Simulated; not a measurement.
Formation energy of BaHg

```xyz
2
Lattice="4.2046 0.0000 0.0000 0.0000 4.2046 0.0000 0.0000 0.0000 4.2046" Properties=species:S:1:pos:R:3 pbc="T T T"
Ba    0.0000    0.0000    0.0000
Hg    2.1023    2.1023    2.1023
```

The cell comes from a relaxation on PAW files under the same functional, begun from a database entry that needn't be the ground state.

Computed with an electronic-structure code; functional PBE, scalar-relativistic. Settings: a Γ-centred 10×10×10 k mesh, Fermi–Dirac smearing of 0.05 eV, no spin polarisation. Methods: LAPW: all electrons, basis error target 0.5 meV/atom; PAW: frozen-core files, cutoff 420 eV; norm-conserving: pseudopotentials, cutoff 898 eV.

The elements are taken as Ba bcc, Hg alpha-Hg, each relaxed on PAW files under the same functional and computed by the same method as the compound; zero-point and thermal terms are left out.

Spin–orbit coupling is left out, which matters for the heavy atoms. The norm-conserving files are those that the library serves for this functional.

**Question.** Give the formation energy by each method, with the residual pressure at this cell and the LAPW gap.

**Answer.** 

```tsv
method	ΔE(formation) (eV/atom)	P at this cell (GPa)	gap (eV)
LAPW	-0.549	0.00	0.00
PAW	-0.549	0.00	–
norm-conserving	-0.549	0.01	–
```

**Question.** Give the LAPW value for one formula unit in kJ/mol.

**Answer.** -0.549 eV/atom × 2 atoms × 96.485 kJ/(mol·eV) = -105.9 kJ/mol, at zero temperature and without zero-point motion.

Time and hardware: 3 timed runs behind this (inputs of 2 atoms) took 5.8 to 33 s of wall time each, on one thread of Arm Neoverse V2. Launch command: `dft run input.yaml --threads 1 --pin off --max-ram 2048MiB --backend cpu --events-out ev --progress --plain --runs-dir out`. The hosts were shared, so the times are rough. The program was a development build.
